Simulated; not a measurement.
Method: DFT PBE, scalar-relativistic, plane waves, PAW. All cells share a 420 eV cutoff and Γ-centred k meshes spaced about 0.3 Å⁻¹ or finer (0.25 for metals, 2π included). Collinear spin in cells that started with moments and kept them past the coarse steps, no spin elsewhere.

These are static total energies at zero pressure. All come from trial cells, and lower structures may exist.

Question: These unrelaxed guesses for RhBr2F are each relaxed within their symmetry. Order them by the energy at which they end, lowest first.
1.

```
Rh Br F
1.0
     2.61671   -3.79635    0.00000
     2.61671    3.79635    0.00000
     0.00000    0.00000    4.68675
Rh Br F
1 2 1
Direct
  0.00000 0.00000 0.97169
  0.25775 0.74225 0.95824
  0.74225 0.25775 0.95824
  0.50000 0.50000 0.87468
```

2.

```
Rh Br F
1.0
     3.54728   -1.83200    0.00000
     3.54728    1.83200    0.00000
    -3.08739    0.00000    6.26721
Rh Br F
1 2 1
Direct
  0.00000 0.00000 0.00000
  0.72637 0.72637 0.23377
  0.27363 0.27363 0.76623
  0.50000 0.50000 0.50000
```

3.

```
Rh Br F
1.0
     3.35185   -3.31888    0.00000
     3.35185    3.31888    0.00000
    -2.55293    0.00000    4.18550
Rh Br F
1 2 1
Cartesian
  3.3518 0.0000 0.0000
  0.2239 0.0000 1.5819
  3.9268 0.0000 2.6036
  2.0754 0.0000 2.0927
```

Answer: 1 (ends in Cmmm, 0 meV/atom), 2 (ends in R-3m, 203 meV/atom), 3 (ends in C2/m, 0.38 eV/atom).

No dispersion correction is applied, so the spacing and binding between layers, chains or molecules are poorly described (Cmmm, C2/m), and this can change margins and order among such cells. Kohn–Sham gaps at this level usually fall short of measured ones. Another magnetic order may lie lower. The Cmmm cell has imaginary phonons, to 149i cm⁻¹ on its k mesh, which in a cell without a gap can be an artefact. Without a clear test, and held by symmetry: R-3m and C2/m. Some types were kept out of the candidates beforehand, so the set may lack a known form.

Timing: 6 of the runs behind this (inputs of 4 atoms; 2 unconverged or failed) lasted 27 s to 5.1 min of wall time each (median 95 s), on one thread of Arm Neoverse V1. Launch command: `dft run input.yaml --threads 1 --pin off --max-ram 2560MiB --backend cpu --events-out ev --progress --plain --runs-dir out`. The hosts were shared, so the times are rough. The program was a development build.
